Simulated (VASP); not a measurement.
# Mg₆₄O₆₃: finite-size correction: vacancy of O, charge 2

Mg₆₄O₆₃, defect, 127 atoms in the cell. PBE, charged point defect in a supercell; PAW potentials Mg, O (PBE set).

Defect: vacancy of O; Charge (e): 2.

## Input

INCAR.step1:
```
SYSTEM = Mg8O7
  PREC = Accurate
  ENCUT = 600
  EDIFF = 1E-7
  ISMEAR = 0
  SIGMA = 0.05
  ALGO = Normal
  LREAL = .False.
  LASPH = .True.
  NELM = 100
  LWAVE = .False.
  LCHARG = .False.
  IBRION = 2
  NSW = 30
  ISIF = 3
  EDIFFG = -0.005
  KPAR = 4
```

INCAR.step2, as INCAR.step1 but for:
```
- ENCUT = 600
- EDIFF = 1E-7
- IBRION = 2
- NSW = 30
- ISIF = 3
- EDIFFG = -0.005
+ ENCUT = 560
+ EDIFF = 1E-8
+ LEPSILON = .True.
```

INCAR.step3:
```
SYSTEM = Mg64O63
  PREC = Accurate
  ENCUT = 600
  EDIFF = 1E-6
  ISMEAR = 0
  SIGMA = 0.05
  ALGO = Normal
  LREAL = Auto
  LASPH = .True.
  NELM = 100
  LWAVE = .False.
  LCHARG = .False.
  NCORE = 2
  KPAR = 2
```

INCAR.step5, as INCAR.step3 but for:
```
- LWAVE = .False.
+ LWAVE = .True.
+ NELECT = 504.0
```

INCAR.step6, as INCAR.step5 but for:
```
- LWAVE = .True.
+ LWAVE = .False.
+ LMONO = .True.
+ EPSILON = 3.162
+ DIPOL = 0.12500 0.12500 0.12500
```

INCAR.step7, as INCAR.step6 but for:
```
- LMONO = .True.
+ IDIPOL = 4
```

KPOINTS.step1:
```
k-points
0
Gamma
  9 9 9
```

KPOINTS.step2:
```
k-points
0
Gamma
  10 10 10
```

KPOINTS.step3:
```
Automatic mesh
0
Gamma
  2 2 2
  0 0 0
```

POSCAR.step1:
```
MgO
1.0
    0.0000000000      2.0970013900      2.0970013900
    2.0970013900      0.0000000000      2.0970013900
    2.0970013900      2.0970013900      0.0000000000
Mg O
1 1
Direct
    0.0000000000      0.0000000000      0.0000000000
    0.5000000000      0.5000000000      0.5000000000
```

POSCAR.step2:
```
MgO
1.0
    0.0000000000      2.1225063243      2.1225063243
    2.1225063243      0.0000000000      2.1225063243
    2.1225063243      2.1225063243      0.0000000000
Mg O
1 1
Direct
    0.0000000000      0.0000000000      0.0000000000
    0.5000000000      0.5000000000      0.5000000000
```

POSCAR.step3:
```
MgO
1.0
    0.0000000000      8.4900252971      8.4900252971
    8.4900252971      0.0000000000      8.4900252971
    8.4900252971      8.4900252971      0.0000000000
Mg O
64 64
Direct
    0.0000000000      0.0000000000      0.0000000000
    0.0000000000      0.0000000000      0.2500000000
    0.0000000000      0.0000000000      0.5000000000
    0.0000000000      0.0000000000      0.7500000000
    0.0000000000      0.2500000000      0.0000000000
    0.0000000000      0.2500000000      0.2500000000
    0.0000000000      0.2500000000      0.5000000000
    0.0000000000      0.2500000000      0.7500000000
    0.0000000000      0.5000000000      0.0000000000
    0.0000000000      0.5000000000      0.2500000000
    0.0000000000      0.5000000000      0.5000000000
    0.0000000000      0.5000000000      0.7500000000
    0.0000000000      0.7500000000      0.0000000000
    0.0000000000      0.7500000000      0.2500000000
    0.0000000000      0.7500000000      0.5000000000
    0.0000000000      0.7500000000      0.7500000000
    0.2500000000      0.0000000000      0.0000000000
    0.2500000000      0.0000000000      0.2500000000
    0.2500000000      0.0000000000      0.5000000000
    0.2500000000      0.0000000000      0.7500000000
    0.2500000000      0.2500000000      0.0000000000
    0.2500000000      0.2500000000      0.2500000000
    0.2500000000      0.2500000000      0.5000000000
    0.2500000000      0.2500000000      0.7500000000
    0.2500000000      0.5000000000      0.0000000000
    0.2500000000      0.5000000000      0.2500000000
    0.2500000000      0.5000000000      0.5000000000
    0.2500000000      0.5000000000      0.7500000000
    0.2500000000      0.7500000000      0.0000000000
    0.2500000000      0.7500000000      0.2500000000
    0.2500000000      0.7500000000      0.5000000000
    0.2500000000      0.7500000000      0.7500000000
    0.5000000000      0.0000000000      0.0000000000
    0.5000000000      0.0000000000      0.2500000000
    0.5000000000      0.0000000000      0.5000000000
    0.5000000000      0.0000000000      0.7500000000
    0.5000000000      0.2500000000      0.0000000000
    0.5000000000      0.2500000000      0.2500000000
    0.5000000000      0.2500000000      0.5000000000
    0.5000000000      0.2500000000      0.7500000000
    0.5000000000      0.5000000000      0.0000000000
    0.5000000000      0.5000000000      0.2500000000
    0.5000000000      0.5000000000      0.5000000000
    0.5000000000      0.5000000000      0.7500000000
    0.5000000000      0.7500000000      0.0000000000
    0.5000000000      0.7500000000      0.2500000000
    0.5000000000      0.7500000000      0.5000000000
    0.5000000000      0.7500000000      0.7500000000
    0.7500000000      0.0000000000      0.0000000000
    0.7500000000      0.0000000000      0.2500000000
    0.7500000000      0.0000000000      0.5000000000
    0.7500000000      0.0000000000      0.7500000000
    0.7500000000      0.2500000000      0.0000000000
    0.7500000000      0.2500000000      0.2500000000
    0.7500000000      0.2500000000      0.5000000000
    0.7500000000      0.2500000000      0.7500000000
    0.7500000000      0.5000000000      0.0000000000
    0.7500000000      0.5000000000      0.2500000000
    0.7500000000      0.5000000000      0.5000000000
    0.7500000000      0.5000000000      0.7500000000
    0.7500000000      0.7500000000      0.0000000000
    0.7500000000      0.7500000000      0.2500000000
    0.7500000000      0.7500000000      0.5000000000
    0.7500000000      0.7500000000      0.7500000000
    0.1250000000      0.1250000000      0.1250000000
    0.1250000000      0.1250000000      0.3750000000
    0.1250000000      0.1250000000      0.6250000000
    0.1250000000      0.1250000000      0.8750000000
    0.1250000000      0.3750000000      0.1250000000
    0.1250000000      0.3750000000      0.3750000000
    0.1250000000      0.3750000000      0.6250000000
    0.1250000000      0.3750000000      0.8750000000
    0.1250000000      0.6250000000      0.1250000000
    0.1250000000      0.6250000000      0.3750000000
    0.1250000000      0.6250000000      0.6250000000
    0.1250000000      0.6250000000      0.8750000000
    0.1250000000      0.8750000000      0.1250000000
    0.1250000000      0.8750000000      0.3750000000
    0.1250000000      0.8750000000      0.6250000000
    0.1250000000      0.8750000000      0.8750000000
    0.3750000000      0.1250000000      0.1250000000
    0.3750000000      0.1250000000      0.3750000000
    0.3750000000      0.1250000000      0.6250000000
    0.3750000000      0.1250000000      0.8750000000
    0.3750000000      0.3750000000      0.1250000000
    0.3750000000      0.3750000000      0.3750000000
    0.3750000000      0.3750000000      0.6250000000
    0.3750000000      0.3750000000      0.8750000000
    0.3750000000      0.6250000000      0.1250000000
    0.3750000000      0.6250000000      0.3750000000
    0.3750000000      0.6250000000      0.6250000000
    0.3750000000      0.6250000000      0.8750000000
    0.3750000000      0.8750000000      0.1250000000
    0.3750000000      0.8750000000      0.3750000000
    0.3750000000      0.8750000000      0.6250000000
    0.3750000000      0.8750000000      0.8750000000
    0.6250000000      0.1250000000      0.1250000000
    0.6250000000      0.1250000000      0.3750000000
    0.6250000000      0.1250000000      0.6250000000
    0.6250000000      0.1250000000      0.8750000000
    0.6250000000      0.3750000000      0.1250000000
    0.6250000000      0.3750000000      0.3750000000
    0.6250000000      0.3750000000      0.6250000000
    0.6250000000      0.3750000000      0.8750000000
    0.6250000000      0.6250000000      0.1250000000
    0.6250000000      0.6250000000      0.3750000000
    0.6250000000      0.6250000000      0.6250000000
    0.6250000000      0.6250000000      0.8750000000
    0.6250000000      0.8750000000      0.1250000000
    0.6250000000      0.8750000000      0.3750000000
    0.6250000000      0.8750000000      0.6250000000
    0.6250000000      0.8750000000      0.8750000000
    0.8750000000      0.1250000000      0.1250000000
    0.8750000000      0.1250000000      0.3750000000
    0.8750000000      0.1250000000      0.6250000000
    0.8750000000      0.1250000000      0.8750000000
    0.8750000000      0.3750000000      0.1250000000
    0.8750000000      0.3750000000      0.3750000000
    0.8750000000      0.3750000000      0.6250000000
    0.8750000000      0.3750000000      0.8750000000
    0.8750000000      0.6250000000      0.1250000000
    0.8750000000      0.6250000000      0.3750000000
    0.8750000000      0.6250000000      0.6250000000
    0.8750000000      0.6250000000      0.8750000000
    0.8750000000      0.8750000000      0.1250000000
    0.8750000000      0.8750000000      0.3750000000
    0.8750000000      0.8750000000      0.6250000000
    0.8750000000      0.8750000000      0.8750000000
```

POSCAR.step4:
```
Mg64O63
1.0
    0.0000000000      8.4900252971      8.4900252971
    8.4900252971      0.0000000000      8.4900252971
    8.4900252971      8.4900252971      0.0000000000
Mg O
64 63
Direct
    0.0000000000      0.0000000000      0.0000000000
    0.0000000000      0.0000000000      0.2500000000
    0.0000000000      0.0000000000      0.5000000000
    0.0000000000      0.0000000000      0.7500000000
    0.0000000000      0.2500000000      0.0000000000
    0.0000000000      0.2500000000      0.2500000000
    0.0000000000      0.2500000000      0.5000000000
    0.0000000000      0.2500000000      0.7500000000
    0.0000000000      0.5000000000      0.0000000000
    0.0000000000      0.5000000000      0.2500000000
    0.0000000000      0.5000000000      0.5000000000
    0.0000000000      0.5000000000      0.7500000000
    0.0000000000      0.7500000000      0.0000000000
    0.0000000000      0.7500000000      0.2500000000
    0.0000000000      0.7500000000      0.5000000000
    0.0000000000      0.7500000000      0.7500000000
    0.2500000000      0.0000000000      0.0000000000
    0.2500000000      0.0000000000      0.2500000000
    0.2500000000      0.0000000000      0.5000000000
    0.2500000000      0.0000000000      0.7500000000
    0.2500000000      0.2500000000      0.0000000000
    0.2500000000      0.2500000000      0.2500000000
    0.2500000000      0.2500000000      0.5000000000
    0.2500000000      0.2500000000      0.7500000000
    0.2500000000      0.5000000000      0.0000000000
    0.2500000000      0.5000000000      0.2500000000
    0.2500000000      0.5000000000      0.5000000000
    0.2500000000      0.5000000000      0.7500000000
    0.2500000000      0.7500000000      0.0000000000
    0.2500000000      0.7500000000      0.2500000000
    0.2500000000      0.7500000000      0.5000000000
    0.2500000000      0.7500000000      0.7500000000
    0.5000000000      0.0000000000      0.0000000000
    0.5000000000      0.0000000000      0.2500000000
    0.5000000000      0.0000000000      0.5000000000
    0.5000000000      0.0000000000      0.7500000000
    0.5000000000      0.2500000000      0.0000000000
    0.5000000000      0.2500000000      0.2500000000
    0.5000000000      0.2500000000      0.5000000000
    0.5000000000      0.2500000000      0.7500000000
    0.5000000000      0.5000000000      0.0000000000
    0.5000000000      0.5000000000      0.2500000000
    0.5000000000      0.5000000000      0.5000000000
    0.5000000000      0.5000000000      0.7500000000
    0.5000000000      0.7500000000      0.0000000000
    0.5000000000      0.7500000000      0.2500000000
    0.5000000000      0.7500000000      0.5000000000
    0.5000000000      0.7500000000      0.7500000000
    0.7500000000      0.0000000000      0.0000000000
    0.7500000000      0.0000000000      0.2500000000
    0.7500000000      0.0000000000      0.5000000000
    0.7500000000      0.0000000000      0.7500000000
    0.7500000000      0.2500000000      0.0000000000
    0.7500000000      0.2500000000      0.2500000000
    0.7500000000      0.2500000000      0.5000000000
    0.7500000000      0.2500000000      0.7500000000
    0.7500000000      0.5000000000      0.0000000000
    0.7500000000      0.5000000000      0.2500000000
    0.7500000000      0.5000000000      0.5000000000
    0.7500000000      0.5000000000      0.7500000000
    0.7500000000      0.7500000000      0.0000000000
    0.7500000000      0.7500000000      0.2500000000
    0.7500000000      0.7500000000      0.5000000000
    0.7500000000      0.7500000000      0.7500000000
    0.1250000000      0.1250000000      0.3750000000
    0.1250000000      0.1250000000      0.6250000000
    0.1250000000      0.1250000000      0.8750000000
    0.1250000000      0.3750000000      0.1250000000
    0.1250000000      0.3750000000      0.3750000000
    0.1250000000      0.3750000000      0.6250000000
    0.1250000000      0.3750000000      0.8750000000
    0.1250000000      0.6250000000      0.1250000000
    0.1250000000      0.6250000000      0.3750000000
    0.1250000000      0.6250000000      0.6250000000
    0.1250000000      0.6250000000      0.8750000000
    0.1250000000      0.8750000000      0.1250000000
    0.1250000000      0.8750000000      0.3750000000
    0.1250000000      0.8750000000      0.6250000000
    0.1250000000      0.8750000000      0.8750000000
    0.3750000000      0.1250000000      0.1250000000
    0.3750000000      0.1250000000      0.3750000000
    0.3750000000      0.1250000000      0.6250000000
    0.3750000000      0.1250000000      0.8750000000
    0.3750000000      0.3750000000      0.1250000000
    0.3750000000      0.3750000000      0.3750000000
    0.3750000000      0.3750000000      0.6250000000
    0.3750000000      0.3750000000      0.8750000000
    0.3750000000      0.6250000000      0.1250000000
    0.3750000000      0.6250000000      0.3750000000
    0.3750000000      0.6250000000      0.6250000000
    0.3750000000      0.6250000000      0.8750000000
    0.3750000000      0.8750000000      0.1250000000
    0.3750000000      0.8750000000      0.3750000000
    0.3750000000      0.8750000000      0.6250000000
    0.3750000000      0.8750000000      0.8750000000
    0.6250000000      0.1250000000      0.1250000000
    0.6250000000      0.1250000000      0.3750000000
    0.6250000000      0.1250000000      0.6250000000
    0.6250000000      0.1250000000      0.8750000000
    0.6250000000      0.3750000000      0.1250000000
    0.6250000000      0.3750000000      0.3750000000
    0.6250000000      0.3750000000      0.6250000000
    0.6250000000      0.3750000000      0.8750000000
    0.6250000000      0.6250000000      0.1250000000
    0.6250000000      0.6250000000      0.3750000000
    0.6250000000      0.6250000000      0.6250000000
    0.6250000000      0.6250000000      0.8750000000
    0.6250000000      0.8750000000      0.1250000000
    0.6250000000      0.8750000000      0.3750000000
    0.6250000000      0.8750000000      0.6250000000
    0.6250000000      0.8750000000      0.8750000000
    0.8750000000      0.1250000000      0.1250000000
    0.8750000000      0.1250000000      0.3750000000
    0.8750000000      0.1250000000      0.6250000000
    0.8750000000      0.1250000000      0.8750000000
    0.8750000000      0.3750000000      0.1250000000
    0.8750000000      0.3750000000      0.3750000000
    0.8750000000      0.3750000000      0.6250000000
    0.8750000000      0.3750000000      0.8750000000
    0.8750000000      0.6250000000      0.1250000000
    0.8750000000      0.6250000000      0.3750000000
    0.8750000000      0.6250000000      0.6250000000
    0.8750000000      0.6250000000      0.8750000000
    0.8750000000      0.8750000000      0.1250000000
    0.8750000000      0.8750000000      0.3750000000
    0.8750000000      0.8750000000      0.6250000000
    0.8750000000      0.8750000000      0.8750000000
```

Commands (each step's output is kept before the next begins):
```
cat potpaw_PBE.64/Mg/POTCAR potpaw_PBE.64/O/POTCAR > POTCAR
cp INCAR.step1 INCAR
cp KPOINTS.step1 KPOINTS
cp POSCAR.step1 POSCAR
mpirun -np 4 vasp_std > vasp.out
rm WAVECAR CHG
cp INCAR.step2 INCAR
cp KPOINTS.step2 KPOINTS
cp POSCAR.step2 POSCAR
mpirun -np 4 vasp_std > vasp.out
rm WAVECAR CHG
cp INCAR.step3 INCAR
cp KPOINTS.step3 KPOINTS
cp POSCAR.step3 POSCAR
mpirun -np 4 vasp_std > vasp.out
rm WAVECAR CHG
cp POSCAR.step4 POSCAR
mpirun -np 4 vasp_std > vasp.out
rm WAVECAR CHG
cp INCAR.step5 INCAR
mpirun -np 4 vasp_std > vasp.out
cp INCAR.step6 INCAR
mpirun -np 4 vasp_std > vasp.out
cp INCAR.step7 INCAR
mpirun -np 4 vasp_std > vasp.out
```

## Result

- Level over the valence top, corrected by a screened point charge and aligned potentials (eV): 0.05
- Uncorrected level (eV): 1.11
- Point-charge term (eV): 2.459
- Alignment term (eV): -0.335
- Cube root of the cell's volume (Å): 10.70

Level of the charged state (eV over the valence top):

| Treatment | eV |
|---|---|
| none | 1.11 |
| point charge in the crystal's dielectric | -0.12 |
| and potentials aligned far from the defect | 0.05 |

What VASP's own tags add to the energy:

| Tag | eV |
|---|---|
| LMONO with EPSILON | 2.459 |

Supercell on the primitive cell's vectors: (4 0 0), (0 4 0), (0 0 4).

Limits: the atoms stay at their places in the host, so the level is that of the unrelaxed defect; PBE's gap of the host is below the measured one, so levels near the band edges can shift or sink into the bands.

VASP 6.6.1 took 9539 s on 4 cores (Intel Xeon Platinum 8375C @ 2.90GHz (Ice Lake)), a shared host.
